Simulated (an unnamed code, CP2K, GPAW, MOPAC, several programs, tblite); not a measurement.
# What each method gives for RbH (rocksalt)

Rocksalt RbH, relaxed with r2SCAN in the unnamed code, was computed with several methods. The symmetry is Fm-3m (No. 225, cubic); conventional cell a = 6.004 Å, 27.06 Å³ an atom. Rb is surrounded by 6 H at 3.00 Å; H is surrounded by 6 Rb at 3.00 Å. Calculated for a static, non-magnetic cell.

```cif
data_structure
_symmetry_space_group_name_H-M 'P 1'
_symmetry_Int_Tables_number 1
_cell_length_a 4.2456
_cell_length_b 4.2456
_cell_length_c 4.2456
_cell_angle_alpha 60.000
_cell_angle_beta 60.000
_cell_angle_gamma 60.000
_cell_volume 54.11
loop_
_atom_site_label
_atom_site_type_symbol
_atom_site_fract_x
_atom_site_fract_y
_atom_site_fract_z
_atom_site_occupancy
Rb1 Rb 0.00000 0.00000 0.00000 1
H1 H 0.50000 0.50000 0.50000 1
```

Gaps and times are for a single point on this cell; volume and bulk modulus come from each method's own relaxation or energy curve at fixed shape. Times are rough, from shared hosts (Arm Neoverse V1), and each method has its own mesh and cell size. PM6 (MOPAC) and GFN1-xTB (tblite): levels, charges or heat of formation failed a check of plausibility, so no values are given. A star marks a curve whose lowest point is an end point. PM6 (MOPAC), PM7 (MOPAC), GFN1-xTB (tblite), GFN2-xTB (tblite) treat a cluster of cells at its zone centre, which samples few k points: where these miss a band edge, the gap comes out too large for that reason alone. Gaps from k meshes are read at a limited set of points (mesh, symmetry points, PBE's band edges), so each method's own least gap may be somewhat smaller. xTB and the PM methods were fitted mostly to molecules, and can miss a solid's gap by electronvolts. Minimal bases can be far off for gaps. GLLB-SC's gap includes the derivative discontinuity. d marks a direct gap, i an indirect one (no mark: not told apart), a dash a value that wasn't computed or didn't pass its checks.

| method | kind | gap (eV) | own volume (Å³/atom) | bulk modulus (GPa) | atoms computed | processor time |
| --- | --- | --- | --- | --- | --- | --- |
| light PBE (260 eV and a coarse mesh) | light plane-wave | 2.90 d | – | – | 2 | 0.54 s |
| PM7 (MOPAC) | semi-empirical | 7.31 | – | – | 64 | – |
| PM6 (MOPAC) | semi-empirical | – | – | – | 64 | – |
| PBE | semilocal | 2.91 d | 27.64 | 11 | 2 | 1.3 s |
| GFN1-xTB (tblite) | tight binding | – | – | – | 64 | – |
| GFN2-xTB (tblite) | tight binding | 5.69 | – | – | 64 | – |
| r2SCAN | semilocal | 3.32 d | 27.06 | 12 | 2 | 3.8 s |
| GLLB-SC (GPAW) | model potential | 6.79 | – | – | 2 | – |
| PBE/SZV (CP2K) | small basis | 0.50 d | 29.65* | 16* | 2 | – |
| PBE/single zeta (GPAW) | small basis | 3.45 d | – | – | 2 | – |
| PBE/DZVP (CP2K) | small basis | 2.61 d | 26.15 | 15 | 2 | – |

Against r2SCAN (3.32 eV) and with closed or daggered gaps left aside, the nearest gap at the points sampled is that of PBE/single zeta (GPAW) (+0.13 eV) and the farthest that of PM7 (MOPAC) (+3.99 eV). r2SCAN is only a yardstick of convenience: semilocal gaps usually lie below measured ones, which GLLB-SC and hybrids aim to mend.

Volumes against r2SCAN's: PBE +2.2 %, PBE/DZVP (CP2K) -3.3 %.
